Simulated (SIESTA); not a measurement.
This SIESTA 5.4.2 run on CrB needs a look.

The input CrB.fdf:

```
SystemName                      CrB
SystemLabel                     CrB
NumberOfSpecies                 2
NumberOfAtoms                   2
%block ChemicalSpeciesLabel
  1  24 Cr
  2   5 B
%endblock ChemicalSpeciesLabel

LatticeConstant                 1.0 Ang
%block LatticeVectors
     0.0000000000     2.0796800000     2.0796800000
     2.0796800000     0.0000000000     2.0796800000
     2.0796800000     2.0796800000     0.0000000000
%endblock LatticeVectors
AtomicCoordinatesFormat         Ang
%block AtomicCoordinatesAndAtomicSpecies
     2.0796800000     2.0796800000     2.0796800000  1
     0.0000000000     0.0000000000     0.0000000000  2
%endblock AtomicCoordinatesAndAtomicSpecies

%block kgrid.MonkhorstPack
    8   0   0  0.0
    0   8   0  0.0
    0   0   8  0.0
%endblock kgrid.MonkhorstPack
XC.Functional                   LDA
XC.Authors                      PBE
PAO.BasisSize                   DZP
PAO.EnergyShift                 0.003 Ry
Mesh.Cutoff                     800 Ry
Spin                            polarized
%block DM.InitSpin
    1   3.000
    2   0.000
%endblock DM.InitSpin
OccupationFunction              FD
ElectronicTemperature           0.05 eV
MaxSCFIterations                60
SCF.MustConverge                false
SCF.Mixer.Method                Pulay
SCF.Mixer.Weight                0.1
SCF.Mixer.History               10
SCF.DM.Tolerance                5.0e-05
SCF.H.Tolerance                 1.0e-03 eV
WriteForces                     true
Charge.Mulliken                 end
%block PAO.Basis
  Cr 5
  n=3 0 2
    2.885 0.000
  n=4 0 2
    8.703 0.000
  n=3 1 2
    3.267 0.000
  n=4 1 1
    8.703
  n=3 2 2
    6.381 0.000
%endblock PAO.Basis
```

Potentials or basis: PseudoDojo 0.4 standard (PBE files), DZP (energy shift 0.003 Ry; two zetas on semicore shells).

Run with:

```console
$ siesta CrB.fdf > CrB.out 2>&1
```

CrB.out:

```text
Version         : 5.4.2

                           ***********************
                           *  WELCOME TO SIESTA  *
                           ***********************

 NOTE: Siesta V5 introduces some new defaults for basis-set generation
 NOTE: which might lead to slightly different numerical results.
 NOTE: Please see the manual for full details and compatibility measures.

[... 123 lines left out ...]
read_vps: ONCVPSP (concvpsp
Valence charge in pseudo generation:   14.00000

read_vps: Pseudopotential includes a core correction:
read_vps: Pseudo-core for xc-correction

xc_check: Exchange-correlation functional:
xc_check: LDA PBE
xc_check: WARNING: Pseudopotential generated with GGA PBE functional
LDAXC: Unknown author PBE
Stopping Program from Node:    0
LDAXC: Unknown author PBE
Stopping Program from Node:    0
```

Question: Diagnose the run.

Answer: The program refused the input. The input holds a flaw that was put in on purpose: functional and authors of different families (XC.Mix = left out; XC.Functional = LDA; XC.Authors = PBE).

The PBE single point behind this (2 atoms in its input) lasted 0.52 s of wall time on one thread of AMD EPYC 9R45 (Zen 5). The host was shared with other jobs, which can slow a run.
